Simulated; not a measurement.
Calculated with an electronic-structure code: YSi2, settings compared

Run with:

```bash
dft run input.yaml --threads 1 --pin off --max-ram 2560MiB --backend cpu --events-out ev --progress --plain --runs-dir out
```

input.yaml:

```yaml
crystal:
  lattice:
    - [0.0, 3.843418, 3.843418]
    - [3.843418, 0.0, 3.843418]
    - [3.843418, 3.843418, 0.0]
  atoms:
    - { symbol: Si, position: [0.625, 0.625, 0.625] }
    - { symbol: Si, position: [0.125, 0.625, 0.625] }
    - { symbol: Si, position: [0.625, 0.625, 0.125] }
    - { symbol: Si, position: [0.625, 0.125, 0.625] }
    - { symbol: "Y", position: [0.0, 0.0, 0.0] }
    - { symbol: "Y", position: [0.25, 0.25, 0.25] }
  symmetry: { tolerance: 0.0003 }
kpoints:
  mp_grid: { grid: [4, 4, 4], shift: [0, 0, 0] }
magnetization:
  spin_polarized: false
scf:
  occupations: { method: fermi_dirac, width: 0.0187 }
hamiltonian:
  pseudopotentials: { kind: paw }
  xc: pbe
basis:
  ecutwfc: 420
output:
  forces: true
  stress: true
  eigenvalues: true
relax:
  max_steps: 40
  cell: {}
```

Origin of the cell: a known structure type with other elements, at an estimated volume, so it need not be a known compound.

Output of this run (shortened):

```
Pseudopotentials: kind: paw
Pseudopotential: Si, paw, valence charge 4, recommended cutoff 420 eV (normal), Si.paw
Pseudopotential: Y, paw, valence charge 11, recommended cutoff 420 eV (normal), Y.paw
Functional definition: PBE
  exchange = pbe_x(kappa = kappa, mu = beta*pi^2/3)
  correlation = pbe_c(beta = beta)
Crystal: 6 atoms, lattice volume = 113.549 Å³
Basis set: ecut = 420 eV, 2229 PW (Γ), exchange–correlation on 80×80×80 points (8 copies of the dense FFT grid, shifted against one another)
Bands: 25, of which v1, the nominal top of the filled ones, is band 19 counted from 1 (18 counted from 0)
Symmetry: 48 space group operations
Space group: Fd-3m (ITA 227), of the structure as read, at distance tolerance 1.5e-3 Å
k-points: 8 of 64
[… 4 lines left out …]
Initial density: superposition of atomic densities (neutral atoms: chi_scale 0, normalization atom), corrected by the library's trained network
Functional: x = pbe(κ = 0.804, μ = 0.219515), c = pbe(β = 0.066725)
SCF iter   1: F=—  HF=-10242.293370 eV  Δρ=3.06e-3  dr2=1.53e-2
SCF iter   2: F=—  HF=-10242.290103 eV  Δρ=1.21e-3  dr2=9.76e-4  defer=6
SCF iter   3: F=—  HF=-10242.290411 eV  Δρ=5.90e-4  dr2=2.30e-4  defer=6
SCF iter   4: F=—  HF=-10242.290520 eV  Δρ=3.29e-5  dr2=3.00e-6  defer=6
SCF iter   5: F=—  HF=-10242.290530 eV  Δρ=6.71e-6  dr2=2.90e-8  defer=6
SCF iter   6: F=-10242.290530 eV  HF=-10242.290530 eV  Δρ=7.05e-7  dr2=6.85e-10
relax step   1: F+E_penalty+E_count = -10242.290530 eV  Δ(F+E_penalty+E_count) = +0.000e0 eV  max|allowed force component| = 3.084e-18 eV/Å  Δτ_max = 0.0000 Å  P = -4.649 GPa  Ω = 113.549 Å³ […]
relax step   2: F+E_penalty+E_count = -10242.394774 eV  Δ(F+E_penalty+E_count) = -1.042e-1 eV  max|allowed force component| = 1.330e-17 eV/Å  Δτ_max = 0.0000 Å  P = +1.181 GPa  Ω = 105.023 Å³ […]
relax step   3: F+E_penalty+E_count = -10242.399781 eV  Δ(F+E_penalty+E_count) = -5.007e-3 eV  max|allowed force component| = 2.178e-17 eV/Å  Δτ_max = 0.0000 Å  P = -0.132 GPa  Ω = 106.645 Å³ […]
relax step   4: F+E_penalty+E_count = -10242.399872 eV  Δ(F+E_penalty+E_count) = -9.047e-5 eV  max|allowed force component| = 1.735e-17 eV/Å  Δτ_max = 0.0000 Å  P = -0.003 GPa  Ω = 106.479 Å³ […]
relax step   5: F+E_penalty+E_count = -10242.399253 eV  Δ(F+E_penalty+E_count) = +6.192e-4 eV  max|allowed force component| = 1.947e-17 eV/Å  Δτ_max = 0.0000 Å  P = -0.012 GPa  Ω = 106.479 Å³  stress off target by 1.25e-2 GPa […]
SCF 5 converged in 8 iterations: F = -10242.399253 eV  dr2 = 4.95e-16
basis re-selected at this cell: Δ(F+E_penalty+E_count) = +6.192e-4 eV, ΔP = -0.009 GPa vs the last step (what re-selecting the basis moved, of the pressure what is left beyond the Pulay corre […]
SCF converged after 8 iterations
Free energy (F): -10242.399253 eV
Harris-Foulkes:  -10242.399253 eV  (|F-HF|=1.82e-12)
Internal energy: -10242.385886 eV  (E = F + TS)
E sigma→0 (E₀):  -10242.392569 eV
Entropy (-TS):   -0.013367 eV (-2.228 meV/atom)
Fermi energy:    12.043087 eV
--- Per-component energies (eV) ---
  E_band       = -89.308357
  E_kinetic    = 782.336902
  E_local      = -1144.512012  (includes V_loc(G=0)·N_el)
  E_nonlocal   = 200.451453
  E_hartree    = 390.913567
  E_xc         = -573.836597
  E_vxc        = -594.009404  (∫ρ·V_xc dr)
  E_paw        = -7700.697654  (= ΣΔE_a)
  E_vpaw       = -115.402464  (= ΣTr[D̂ρ^β])
  E_aug_tail   = 0.000034  (compensation charges beyond the density's cutoff)
  E_ewald      = -2197.041579
  E_smearing   = -0.013367  (= −TS)
  Σ components = -10242.399253   (vs F -10242.399253, Δ=0.00e0)
--- Forces (eV/Å), atoms counted from 1 ---
  atom   1  Si    -0.000000     0.000000    -0.000000
  atom   2  Si    -0.000000     0.000000    -0.000000
  atom   3  Si    -0.000000     0.000000     0.000000
  atom   4  Si    -0.000000     0.000000    -0.000000
  atom   5  Y      0.000000     0.000000     0.000000
  atom   6  Y     -0.000000    -0.000000    -0.000000
  max |Σ_I F_I| component: 3.47e-18 eV/Å
--- Stress (GPa, compression-positive) ---
       -0.012493       0.000000       0.000000
        0.000000      -0.012493       0.000000
        0.000000       0.000000      -0.012493
  P = ⅓ Tr σ = -0.0125 GPa (-0.125 kbar)
--- Relaxed structure (4 steps of the walk, 4 accepted, 1 SCFs on fresh bases) ---
  F+E_penalty+E_count = -10242.399253 eV   max|allowed force component| = 1.947e-17 eV/Å   (the final SCF, on the basis selected at the relaxed cell)
  cell:  # Å, volume = 106.4792 Å³
    - [0.0, 3.761938, 3.761938]
    - [3.761938, 0.0, 3.761938]
    - [3.761938, 3.761938, 0.0]
  atoms:
    - { symbol: Si, position: [0.625000, 0.625000, 0.625000] }
    - { symbol: Si, position: [0.125000, 0.625000, 0.625000] }
    - { symbol: Si, position: [0.625000, 0.625000, 0.125000] }
    - { symbol: Si, position: [0.625000, 0.125000, 0.625000] }
    - { symbol: Y, position: [0.0, 0.0, 0.0] }
    - { symbol: Y, position: [0.250000, 0.250000, 0.250000] }
```

The same input was run again with these changes:

1. `scf.convergence.dr2_threshold` default → 1.0e-08
2. `basis.ecutwfc` 420 → "300 eV"
3. `kpoints.mp_grid.grid` [4, 4, 4] → [4, 3, 5]; `scf.max_iter` default → 50

```
 run        end  SCF iterations  volume (Å³/atom)  max force component (eV/Å)  gap on mesh (eV)  moment (μB)  ΔE(σ→0) (meV/atom)
base  converged              32             17.75                       0.000              none            –                   0
   1  converged              31             17.75                       0.000              none            –                0.00
   2  converged              42             17.77                       0.000              none            –               12.92
   3  converged              97             18.16                       0.002              none            –              -38.38
```

Energies are compared only where functional, datasets, charge and starting cell are the same.

Run 3 relaxed to another structure than the base run, so its differences aren't those of the setting alone.

Not properties of the system: run 2 (too coarse or loose: `basis.ecutwfc` = "300 eV"), run 3 (a mesh that breaks the symmetry).

Caveats of the base run: the k mesh is coarse if the cell is a metal; the relaxation held the start's symmetry, so the end may be a saddle point.

Run 2: the cutoff lies below the datasets' advice.
Run 3: the k mesh keeps only part of the crystal's symmetry.

The base run ran for 9.6 s on 1 thread of Arm Neoverse V1, with other jobs on the host, peak memory 0.36 GiB, from the program's own first density.
